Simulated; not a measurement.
The following input was run with an electronic-structure code.

```yaml
crystal:
  lattice:
    - [3.0123173011, 0.0, 0.0]
    - [-1.5061586505, 2.608743307, 0.0]
    - [0.0, 0.0, 35.5117031448]
  atoms:
    - { symbol: Mo, position: [0.3333333333, 0.6666666667, 0.5175493974] }
    - { symbol: Mo, position: [0.6666666667, 0.3333333333, 0.439881449] }
    - { symbol: "N", position: [0.0, 0.0, 0.4787154232] }
    - { symbol: Cl, position: [0.6666666667, 0.3333333333, 0.5689764529] }
    - { symbol: Cl, position: [0.3333333333, 0.6666666667, 0.3884543935] }
  periodic: [true, true, false]
basis:
  ecutwfc: 420
kpoints:
  mp_grid: { grid: [15, 15, 1] }
  band_path:
    path:
      - [0, 0, 0]
      - [0.5, 0, 0]
      - [0.3333333333333, 0.3333333333333, 0]
      - [0, 0, 0]
    npoints: 8
hamiltonian:
  xc: pbe
  dispersion: d3bj
scf:
  occupations: { method: gaussian, width: 0.1 }
output:
  forces: true
  stress: true
  eigenvalues: true
  write_density: true
  write_potential: true
  elf: true
  volumetric_format: npy
relax:
  adjacent_minimum: "off"
  f_tol: 0.01
  max_steps: 40
```

Command:
```bash
dft run input.yaml --threads 2 --pin off --max-ram 6144MiB --backend cpu --events-out ev --progress --plain --runs-dir out
```

These are results of DFT PBE+D3(BJ), scalar-relativistic, plane waves, PAW, not measurements.

Abridged output (final results; tables in files aren't shown):

```
WARN: The input density's exchange-correlation potential varies sharply where the density is thin. Do not read a vacuum level from v_tot or v_xc, or from such a field of the output density. On a cell that repeats whose density bears no net charge and no dipole along the vacuum's axis use v_es (v_loc + v_h of the components); under efield.dipole_correction with no amplitude use v_es + v_field, which holds any external_charges[].barrier, or the levels of the report's work_function block, which leave it out; under a non-zero efield.amplitude the vacuum is tilted and has no level; on a cell that repeats and bears such a dipole with no correction it is tilted too, and efield.dipole_correction wit ...
SCF converged after 4 iterations
Free energy (F): -12457.979537 eV
Harris-Foulkes:  -12457.979537 eV  (|F-HF|=1.11e-7)
Internal energy: -12457.958047 eV  (E = F + TS)
E sigma→0 (E₀):  -12457.968792 eV
Entropy (-TS):   -0.021491 eV (-4.298 meV/atom)
Fermi energy:    -4.290788 eV
--- Per-component energies (eV) ---
  E_band       = -1095.971051
  E_kinetic    = 1338.693692
  E_local      = -174921.839280  (includes V_loc(G=0)·N_el)
  E_nonlocal   = 389.467310
  E_hartree    = 86588.222601
  E_xc         = -641.330463
  E_vxc        = -778.782904  (∫ρ·V_xc dr)
  E_paw        = -7848.047627  (= ΣΔE_a)
  E_vpaw       = -299.992827  (= ΣTr[D̂ρ^β])
  E_aug_tail   = 0.000336  (compensation charges beyond the density's cutoff)
  E_ewald      = 82638.585964
  E_disp       = -1.710580  (pairwise vdW)
  E_smearing   = -0.021491  (= −TS)
--- Forces (eV/Å), atoms counted from 1 ---
  atom   1  Mo     0.00000000     0.00000000    -0.00089919
  atom   2  Mo     0.00000000     0.00000000     0.00089919
  atom   3  N      0.00000000     0.00000000     0.00000000
  atom   4  Cl     0.00000000     0.00000000    -0.00006448
  atom   5  Cl     0.00000000     0.00000000     0.00006448
--- 2D stress c σ (N/m, compression-positive) ---
       -4.282429       0.000000       0.000000
        0.000000      -4.282429       0.000000
        0.000000       0.000000       0.000000
  P = ½ c Tr σ = -4.2824 N/m
--- Band table (eV; the first three rows and the last of 27) ---
  k-point 0: bands = ["-66.2477", "-66.2193", "-40.6190", "-40.3395", "-40.0015", "-40.0015", "-39.9827", "-39.9827", "-22.4617", "-22.3368", "-20.4798", "-12.5165", "-11.0188", "-9.6438", "-9.6438", "-9.6027", "-7.6759", "-7.6759", "-7.2692", "-6.7484", "-6.7484", "-5.6699", "-5.6699", "-4.6349", "-4.5279", "-4.5279", "-3.9397", "-3.9397", "-1.2290"]
  k-point 1: bands = ["-66.2443", "-66.2165", "-40.6115", "-40.3376", "-40.0286", "-40.0091", "-40.0090", "-39.9874", "-22.4035", "-22.2884", "-20.4614", "-12.4106", "-11.0617", "-9.7038", "-9.6233", "-9.6113", "-7.8996", "-7.6953", "-7.3998", "-6.9668", "-6.9276", "-5.7474", "-5.5525", "-4.6305", "-4.5329", "-4.4298", "-3.9030", "-3.8189", "-1.3878"]
  k-point 2: bands = ["-66.2345", "-66.2084", "-40.5903", "-40.3333", "-40.1044", "-40.0826", "-40.0294", "-40.0015", "-22.2366", "-22.1480", "-20.4090", "-12.1145", "-11.1554", "-9.9746", "-9.5832", "-9.5739", "-8.4278", "-8.2125", "-7.7811", "-7.2537", "-6.9616", "-5.9903", "-5.3004", "-4.6921", "-4.6029", "-4.1977", "-3.7862", "-3.3285", "-1.6978"]
  k-point 26: bands = ["-66.1509", "-66.1509", "-40.4697", "-40.4490", "-40.4490", "-40.3793", "-40.2991", "-40.2991", "-20.7810", "-20.7810", "-19.8802", "-11.4661", "-11.4661", "-11.2493", "-11.2479", "-10.4783", "-10.4783", "-10.3454", "-9.9451", "-9.9451", "-5.3810", "-4.6444", "-4.6444", "-4.5557", "-3.4759", "-3.4759", "-2.2451", "-1.4983", "-1.4983"]
--- Relaxed structure (4 steps of the walk, 4 accepted, 0 SCFs on fresh bases) ---
  F+E_penalty+E_count = -12457.97953748 eV   max|allowed force component| = 8.992e-4 eV/Å
  cell:  # Å, volume = 287.7834 Å³
    - [3.01231730, 0.0, 0.0]
    - [-1.50615865, 2.60874330, 0.0]
    - [0.0, 0.0, 36.62129156]
  atoms:
    - { symbol: Mo, position: [0.33333333, 0.66666666, 0.50077008] }
    - { symbol: Mo, position: [0.66666666, 0.33333333, 0.42765156] }
    - { symbol: N, position: [0.0, 0.0, 0.46421082] }
    - { symbol: Cl, position: [0.66666666, 0.33333333, 0.55012334] }
    - { symbol: Cl, position: [0.33333333, 0.66666666, 0.37829830] }
```

The relaxation met its thresholds.

Spin polarisation was left out, and a magnetic state may lie lower.

Time and hardware: the PBE+D3(BJ) relaxation behind this (5 atoms in its input) needed 41 s of wall time on 2 threads (processor not recorded). The program was a development build.
